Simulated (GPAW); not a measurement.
# CuO (P-6m2) in GPAW: convergence with k mesh

Aim: find how far k mesh must go before the results for CuO settle, at PBE. This setting moves, with any that are tied to it; all else stays.

All numbers are computed with GPAW 26.7.0; they aren't measurements. Logs are shortened: lines on timing, memory, paths and dates and some standing lists are left out, and cuts for length are marked. The log counts tension as positive stress, the text compression.

## 1. Starting point

Symmetry: P-6m2, No. 187, hexagonal system. The conventional cell has a = 2.836 Å, b = 2.836 Å, c = 2.768 Å, α = 90.00°, β = 90.00°, γ = 120.00°. Cu (site symmetry -6m2) is surrounded by 6 O at 2.14 Å. O (site symmetry -6m2) is surrounded by 6 Cu at 2.14 Å.

Measurements of this composition are mostly on another form, of space group No. 15.

## 2. With k mesh 3 × 3 × 2

run.py

```python
from ase.dft.bandgap import bandgap
from ase.io import read, write
from ase.units import GPa
from gpaw import GPAW, PW

atoms = read('CuO.xyz')

calc = GPAW(mode=PW(800),
            xc='PBE',
            kpts={'size': (3, 3, 2), 'gamma': True},
            occupations={'name': 'fermi-dirac', 'width': 0.05},
            nbands=19,
            convergence={'density': 1e-05, 'energy': 1e-05},
            maxiter=100,
            txt='gpaw.txt')
atoms.calc = calc
energy = atoms.get_potential_energy()
forces = atoms.get_forces()
stress = atoms.get_stress()
calc.write('gs.gpw')
write('result.traj', atoms)
print(f'Energy: {energy:.6f} eV')
print('Forces (eV/A):')
print(forces.round(4))
print('Stress (GPa):', (stress / GPa).round(3))
print('Fermi level:', round(calc.get_fermi_level(), 4), 'eV')
print(f'Gap: {bandgap(calc)[0]:.4f} eV, direct: {bandgap(calc, direct=True)[0]:.4f} eV')
```

CuO.xyz

```xyz
2
Lattice="2.8363251093 0.0000000000 0.0000000000 -1.4181625547 2.4563295981 0.0000000000 0.0000000000 0.0000000000 2.7681127800" Properties=species:S:1:pos:R:3 pbc="T T T"
Cu     0.0000000000      0.0000000000      0.0000000000
O      1.4181625548      0.8187765326      1.3840563900
```

Potentials or basis: GPAW PAW data sets (gpaw-data 1.2.1), pw.

Launch:

```
> OMP_NUM_THREADS=1 python run.py
```

Wall time 4.3 s (1 thread of Arm Neoverse V1, shared host); peak memory 0.13 GiB.

Results:

| Property | Result |
| --- | --- |
| Free energy | -9.1089 eV |
| Pressure | 0.4 GPa |
| Band gap on the k mesh | none (metal or under the smearing width) |

## 3. With k mesh 4 × 4 × 3

run.py, as its differences from that of step 2:

```diff
@@ -9,3 +9,3 @@
             xc='PBE',
-            kpts={'size': (3, 3, 2), 'gamma': True},
+            kpts={'size': (4, 4, 3), 'gamma': True},
             occupations={'name': 'fermi-dirac', 'width': 0.05},
```

CuO.xyz is that of step 2.

Potentials or basis: GPAW PAW data sets (gpaw-data 1.2.1), pw.

Launch:

```
> OMP_NUM_THREADS=1 python run.py
```

It took 5 s on 1 thread of Arm Neoverse V1, shared host; peak memory 0.14 GiB.

Results:

| Quantity | Value |
| --- | --- |
| Free energy | -9.2241 eV |
| Pressure | 1.3 GPa |
| Band gap on the k mesh | none (metal or under the smearing width) |

## 4. With k mesh 5 × 5 × 4

run.py, as its differences from that of step 3:

```diff
@@ -9,3 +9,3 @@
             xc='PBE',
-            kpts={'size': (4, 4, 3), 'gamma': True},
+            kpts={'size': (5, 5, 4), 'gamma': True},
             occupations={'name': 'fermi-dirac', 'width': 0.05},
```

CuO.xyz is that of step 3.

Launch:

```
> OMP_NUM_THREADS=1 python run.py
```

It took 6.9 s on 1 thread of Arm Neoverse V1, shared host; peak memory 0.14 GiB.

What came out:

```yaml
Free_energy: -9.3056 eV
Pressure: 0.7 GPa
Band_gap_on_the_k_mesh: none (metal or under the smearing width)
```

## 5. With k mesh 6 × 6 × 5

run.py, as its differences from that of step 4:

```diff
@@ -9,3 +9,3 @@
             xc='PBE',
-            kpts={'size': (5, 5, 4), 'gamma': True},
+            kpts={'size': (6, 6, 5), 'gamma': True},
             occupations={'name': 'fermi-dirac', 'width': 0.05},
```

CuO.xyz is that of step 4.

Launch:

```
> OMP_NUM_THREADS=1 python run.py
```

Run time: 8.8 s. Hardware: 1 thread of Arm Neoverse V1, shared host; peak memory 0.14 GiB.

The run converged. Its results:

* Free energy: -9.3227 eV
* Pressure: 0.4 GPa
* Band gap on the k mesh: none (metal or under the smearing width)

## 6. With k mesh 7 × 7 × 6

run.py, as its differences from that of step 5:

```diff
@@ -9,3 +9,3 @@
             xc='PBE',
-            kpts={'size': (6, 6, 5), 'gamma': True},
+            kpts={'size': (7, 7, 6), 'gamma': True},
             occupations={'name': 'fermi-dirac', 'width': 0.05},
```

CuO.xyz is that of step 5.

Potentials or basis: GPAW PAW data sets (gpaw-data 1.2.1), pw.

Launch:

```
> OMP_NUM_THREADS=1 python run.py
```

It took 12 s on 1 thread of Arm Neoverse V1, shared host; peak memory 0.15 GiB.

The run converged. Its results:

```
Free energy            : -9.2974 eV
Pressure               : 0.7 GPa
Band gap on the k mesh : none (metal or under the smearing width)
```

## 7. With k mesh 8 × 8 × 7

run.py, as its differences from that of step 6:

```diff
@@ -9,3 +9,3 @@
             xc='PBE',
-            kpts={'size': (7, 7, 6), 'gamma': True},
+            kpts={'size': (8, 8, 7), 'gamma': True},
             occupations={'name': 'fermi-dirac', 'width': 0.05},
```

CuO.xyz is that of step 6.

Launch:

```
> OMP_NUM_THREADS=1 python run.py
```

Wall time 16 s (1 thread of Arm Neoverse V1, shared host); peak memory 0.15 GiB.

Results (log left out):

| Property | Result |
| --- | --- |
| Free energy | -9.3000 eV |
| Pressure | 0.7 GPa |
| Band gap on the k mesh | none (metal or under the smearing width) |

## 8. With k mesh 10 × 10 × 9

run.py, as its differences from that of step 7:

```diff
@@ -9,3 +9,3 @@
             xc='PBE',
-            kpts={'size': (8, 8, 7), 'gamma': True},
+            kpts={'size': (10, 10, 9), 'gamma': True},
             occupations={'name': 'fermi-dirac', 'width': 0.05},
```

CuO.xyz is that of step 7.

Launch:

```
> OMP_NUM_THREADS=1 python run.py
```

Run time: 24 s. Hardware: 1 thread of Arm Neoverse V1, shared host; peak memory 0.16 GiB.

Results (log left out):

| Item | Value |
| --- | --- |
| Free energy | -9.3041 eV |
| Pressure | 0.6 GPa |
| Band gap on the k mesh | none (metal or under the smearing width) |

## 9. With k mesh 12 × 12 × 10

run.py, as its differences from that of step 8:

```diff
@@ -9,3 +9,3 @@
             xc='PBE',
-            kpts={'size': (10, 10, 9), 'gamma': True},
+            kpts={'size': (12, 12, 10), 'gamma': True},
             occupations={'name': 'fermi-dirac', 'width': 0.05},
```

CuO.xyz is that of step 8.

Potentials or basis: GPAW PAW data sets (gpaw-data 1.2.1), pw.

Launch:

```
> OMP_NUM_THREADS=1 python run.py
```

It took 38 s on 1 thread of Arm Neoverse V1, shared host; peak memory 0.19 GiB.

It converged, with:

| Quantity | Value |
| --- | --- |
| Free energy | -9.3037 eV |
| Pressure | 0.6 GPa |
| Band gap on the k mesh | none (metal or under the smearing width) |

## 10. With k mesh 14 × 14 × 13

run.py, as its differences from that of step 9:

```diff
@@ -9,3 +9,3 @@
             xc='PBE',
-            kpts={'size': (12, 12, 10), 'gamma': True},
+            kpts={'size': (14, 14, 13), 'gamma': True},
             occupations={'name': 'fermi-dirac', 'width': 0.05},
```

CuO.xyz is that of step 9.

Potentials or basis: GPAW PAW data sets (gpaw-data 1.2.1), pw.

Launch:

```
> OMP_NUM_THREADS=1 python run.py
```

gpaw.txt:

```text
__  _  _
 | _ |_)|_||  |
 |__||  | ||/\| - 26.7.0

Input parameters:
  mode=PW(ecut=800.0),
  convergence={'density': 1e-05, 'energy': 1e-05},
  kpts=MonkhorstPack(size=(14, 14, 13), gamma=True),
  maxiter=100,
  nbands=19,
  occupations=Occupations(name='fermi-dirac', width=0.05),
  xc=XC(name='PBE')

Diagonalizing LCAO Hamiltonian
Converting LCAO to pw mode

           O

       Cu

Atoms  # Å, Bohr magnetons
|   | symbol |        x |        y |        z |    initial magnetic moments |
|---|--------|----------|----------|----------|-----------------------------|
| 0 |     Cu | 0.000000 | 0.000000 | 0.000000 | ( 0.0000,  0.0000,  0.0000) |
| 1 |      O | 1.418163 | 0.818777 | 1.384056 | ( 0.0000,  0.0000,  0.0000) |

Unit cell  # Å
| periodic |         x |        y |        z |  lengths |     angles |
|----------|-----------|----------|----------|----------|------------|
|      yes |  2.836325 | 0.000000 | 0.000000 | 2.836325 |  90.000000 |
|      yes | -1.418163 | 2.456330 | 0.000000 | 2.836325 |  90.000000 |
|      yes |  0.000000 | 0.000000 | 2.768113 | 2.768113 | 120.000000 |

Number of symmetries: 12
Symmetry operations  # r_c * U_cc + t_c -> r_c
|    | kind |            matrix            |
|----|------|------------------------------|
|  0 |  σ   |  1, 1, 0,  0,-1, 0,  0, 0, 1 |
|  1 |  C2  |  1, 1, 0,  0,-1, 0,  0, 0,-1 |
|  2 |  E   |  1, 0, 0,  0, 1, 0,  0, 0, 1 |
|  3 |  σ   |  1, 0, 0,  0, 1, 0,  0, 0,-1 |
|  4 |  C3  |  0, 1, 0, -1,-1, 0,  0, 0, 1 |
|  5 |  S3  |  0, 1, 0, -1,-1, 0,  0, 0,-1 |
|  6 |  σ   |  0,-1, 0, -1, 0, 0,  0, 0, 1 |
|  7 |  C2  |  0,-1, 0, -1, 0, 0,  0, 0,-1 |
|  8 |  σ   | -1, 0, 0,  1, 1, 0,  0, 0, 1 |
|  9 |  C2  | -1, 0, 0,  1, 1, 0,  0, 0,-1 |
| 10 |  C3  | -1,-1, 0,  1, 0, 0,  0, 0, 1 |
| 11 |  S3  | -1,-1, 0,  1, 0, 0,  0, 0,-1 |

BZ-sampling:
  Number of BZ points: 2548
  Number of IBZ points: 168

  Monkhorst-Pack size: [14, 14, 13]
  Monkhorst-Pack shift: [0.03571428571428571, 0.03571428571428571, 0.0]

K-points  # in reciprocal-cell coordinates
|     |                                coordinates |     weight |
|-----|--------------------------------------------|------------|
[... 100 lines left out ...]
  Trust region scale: 1.0
  Backstep threshold: 4.0
  History deletion threshold: 6.0
  Fourier metric: weight=20.0, sigma=0.015

occupation numbers:
  Fermi-Dirac:
    width: 0.0500  # eV

poisson solver:
  ecut: 6400.0  # eV

xc functional:
  name: PBE with 2 nearest neighbor stencil

convergence criteria:
- Maximum integral of absolute [dens]ity change: 1e-05 electrons / valence electron
- Maximum [total energy] change in last 3 cyles: 1e-05 eV / valence electron
- Maximum integral of absolute [eigenst]ate change: 4e-08 eV^2 / valence electron
maximum number of iterations: 100

SCF iterations
|iter     | |      energy | eigst |  dens |
|---------|-|-------------|-------|-------|
|iter:   1| |  -12.279477 | -0.10 |       |
|iter:   2| |  -11.025391 | -2.16 | -0.89 |
|iter:   3| |   -9.353047 | -1.52 | -0.98 |
|iter:   4| |   -9.315373 | -3.31 | -1.57 |
|iter:   5| |   -9.305496 | -3.19 | -1.76 |
|iter:   6| |   -9.294112 | -3.72 | -2.02 |
|iter:   7| |   -9.293833 | -5.10 | -2.68 |
|iter:   8| |   -9.293817 | -6.34 | -3.28 |
|iter:   9| |   -9.293817c| -8.16c| -4.21 |
|iter:  10| |   -9.293817c| -7.94c| -4.79 |
|iter:  11| |   -9.293817c| -8.57c| -5.37c|

Converged in 11 steps
Energy contributions relative to reference atoms: (reference = -47062.304142)

Energy contributions:
  Kinetic:           0.205355
  Coulomb:          -2.636007
  Zero:              0.291490
  External:          0.000000
  Xc:               -7.143869
  Entropy:          -0.021573
  Spinorbit:         0.000000
  ----------------------------
  Free energy:      -9.304603
  Extrapolated:     -9.293817

dipole moment: (-2.580031, -5.550736, -5.950462)  # |e|*Ang

Fermi level: 6.614
Eigenvalues  # (at kpt = [0.000, 0.000, 0.000])
| band index |      eig [eV] | occ [0-2] |
|------------|---------------|-----------|
|          0 |       -12.594 |     2.000 |
|          1 |         3.048 |     2.000 |
|          2 |         3.048 |     2.000 |
|          3 |         3.417 |     2.000 |
|          4 |         4.002 |     2.000 |
|          5 |         4.874 |     2.000 |
[... 9 lines left out ...]
|         15 |        32.925 |     0.000 |
|         16 |        32.925 |     0.000 |
|        ... |               |           |
|         18 |        38.559 |     0.000 |

No gap
No difference between direct/indirect transitions

Forces  # eV/Ang
|        x |        y |       z |
|----------|----------|---------|
| -0.00000 |  0.00000 | 0.00000 |  # Cu   0
| -0.00000 | -0.00000 | 0.00000 |  # O    1

Stress tensor  # eV/Ang^3
|         x |         y |        z |
|-----------|-----------|----------|
| -0.024353 | -0.000000 | 0.000000 |
| -0.000000 | -0.024353 | 0.000000 |
|  0.000000 |  0.000000 | 0.037338 |

# Writing to gs.gpw (mode='')
```

stdout:

```text
Energy: -9.293817 eV
Forces (eV/A):
[[-0.  0.  0.]
 [-0. -0.  0.]]
Stress (GPa): [-3.902 -3.902  5.982  0.     0.    -0.   ]
Fermi level: 6.6137 eV
Gap: 0.0000 eV, direct: 0.0000 eV
```

It took 54 s on 1 thread of Arm Neoverse V1, shared host; peak memory 0.22 GiB.

Results:

```yaml
Free_energy: -9.3046 eV
Pressure: 0.6 GPa
Band_gap_on_the_k_mesh: none (metal or under the smearing width)
```

## 11. Summary

```csv
k mesh,"energy less the tightest run, at zero smearing (meV/atom)",pressure (GPa),SCF cycles,CPU time (s),peak memory (GiB)
3 × 3 × 2,96.59,0.40,11,4.2,0.13
4 × 4 × 3,45.90,1.30,11,5,0.14
5 × 5 × 4,0.84,0.73,11,6.9,0.14
6 × 6 × 5,-10.68,0.40,11,8.8,0.14
7 × 7 × 6,4.65,0.72,11,12,0.15
8 × 8 × 7,3.88,0.71,11,16,0.15
10 × 10 × 9,0.10,0.59,11,24,0.16
12 × 12 × 10,0.88,0.64,11,38,0.19
14 × 14 × 13,0.00,0.61,11,54,0.22
```

Against the tightest run, the energy stays within 1 meV/atom from 10 × 10 × 9 on; the pressure stays within 0.1 GPa from 10 × 10 × 9 on. Meshes of other sizes hit other points, so gaps and Fermi surfaces needn't settle smoothly. The tightest run that finished is the yardstick and may itself not be fully converged.

Caveats: with this Cu data set, volumes or pressures lay over 1.5 % or 2 GPa off other programs in two to four cells of ten; an odd number of electrons without spin polarisation forces a metal; a magnetic or distorted state may lie lower; the run has no spin polarisation; semilocal functionals often make such compounds metallic where correlation or magnetic order opens a gap, which also shifts bond lengths.
